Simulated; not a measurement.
A plane-wave run on YPt₃

Input file of the program:

```yaml
crystal:
  lattice:
    - [3.11812421, 5.01404722, 0.00060765]
    - [3.16586963, -5.04500396, -0.1184668]
    - [0.08093157, -0.05301614, -4.2550346]
  atoms:
    - { symbol: Pt, position: [0.831721, 0.183952, 0.772351] }
    - { symbol: Pt, position: [0.150635, 0.805176, 0.292619] }
    - { symbol: "Y", position: [0.333676, 0.610583, 0.766998] }
    - { symbol: "Y", position: [0.6258, 0.358262, 0.227412] }
    - { symbol: Pt, position: [0.295053, 0.134419, 0.769117] }
    - { symbol: Pt, position: [0.68022, 0.8753, 0.226533] }
    - { symbol: Pt, position: [0.129183, 0.313945, 0.247854] }
    - { symbol: Pt, position: [0.878472, 0.693017, 0.745069] }
kpoints:
  mp_grid: { grid: [4, 4, 4], shift: [0.5, 0.0, 0.5] }
magnetization:
  spin_polarized: false
scf:
  occupations: { method: fermi_dirac }
  lower_state_search: "off"
  max_iter: 200
hamiltonian:
  pseudopotentials: { kind: paw }
  xc: pbe
basis:
  ecutwfc: 420
  fft_grid_basis: typed
output:
  forces: true
  stress: true
  eigenvalues: true
  populations: true
  elf: true
  write_potential: true
  volumetric_format: npy
  dos:
    e_range: [-12, 8]
    de: 0.05
    projected: { site_lists: { Pt: [Pt], "Y": ["Y"] } }
checkpoint:
  read: saved_state
```

The run starts from an earlier solution of this cell. 

Output (shortened):

```
Pseudopotentials: kind: paw
Pseudopotential: Pt, paw, valence charge 18, recommended cutoff 420 eV (normal), Pt.paw
Pseudopotential: Y, paw, valence charge 11, recommended cutoff 420 eV (normal), Y.paw
Functional definition: PBE
  exchange = pbe_x(kappa = kappa, mu = beta*pi^2/3)
  correlation = pbe_c(beta = beta)
Crystal: 8 atoms, lattice volume = 134.412 Å³
Basis set: ecut = 420 eV, 2607 PW (Γ), exchange–correlation on 80×80×60 points (8 copies of the dense FFT grid, shifted against one another)
Bands: 78, of which v1, the nominal top of the filled ones, is band 65 counted from 1 (64 counted from 0)
Symmetry: 1 space group operations
Space group: P1 (ITA 1), of the structure as read, at distance tolerance 5.1e-5 Å
k-points: 32 of 64 (time reversal used)
Initial density: read from a saved state, or passed on in memory by an earlier SCF of this step, an earlier step, the calling program or the single point that the run made first
Functional: x = pbe(κ = 0.804, μ = 0.2195), c = pbe(β = 0.0667)
Free energy (F): -82840.2115 eV
Harris-Foulkes:  -82840.2115 eV  (|F-HF|=1.11e-9)
Internal energy: -82840.0678 eV  (E = F + TS)
E sigma→0 (E₀):  -82840.1396 eV
Entropy (-TS):   -0.1438 eV (-17.971 meV/atom)
Fermi energy:    20.3228 eV
--- Per-component energies (eV) ---
  E_band       = -1074.4234
  E_kinetic    = 4474.0067
  E_local      = -11476.7079  (includes V_loc(G=0)·N_el)
  E_nonlocal   = 1301.5303
  E_hartree    = 4353.8690
  E_xc         = -1931.3959
  E_vxc        = -2233.8046  (∫ρ·V_xc dr)
  E_paw        = -62379.7979  (= ΣΔE_a)
  E_vpaw       = -1847.1866  (= ΣTr[D̂ρ^β])
  E_aug_tail   = 0.0012  (compensation charges beyond the density's cutoff)
  E_ewald      = -17181.5734
  E_smearing   = -0.1438  (= −TS)
--- Forces (eV/Å), atoms counted from 1 ---
  atom   1  Pt    -0.4256    -0.8655     2.9902
  atom   2  Pt     2.2418     0.8538     3.7375
  atom   3  Y      2.3466    -1.1592     0.9570
  atom   4  Y      0.3170     1.0836    -1.6976
  atom   5  Pt    -0.6415     0.7270     0.6399
  atom   6  Pt    -0.9182     1.0528    -2.3051
  atom   7  Pt    -1.0235     0.6537    -1.8808
  atom   8  Pt    -1.8965    -2.3463    -2.4411
--- Stress (GPa, compression-positive) ---
       18.9232       0.8169       7.4065
        0.8169      11.2336      -0.8803
        7.4065      -0.8803      35.1011
  P = ⅓ Tr σ = 21.7526 GPa (217.526 kbar)
```

Origin: a known structure type with other elements, at an estimated volume, so it need not be a known compound. Caveats: the k mesh is coarse if the cell is a metal; atoms or cell far from equilibrium.

Cost: the run behind this (8 atoms in its input) took 41 s on one thread (processor not recorded). The program was a development build.
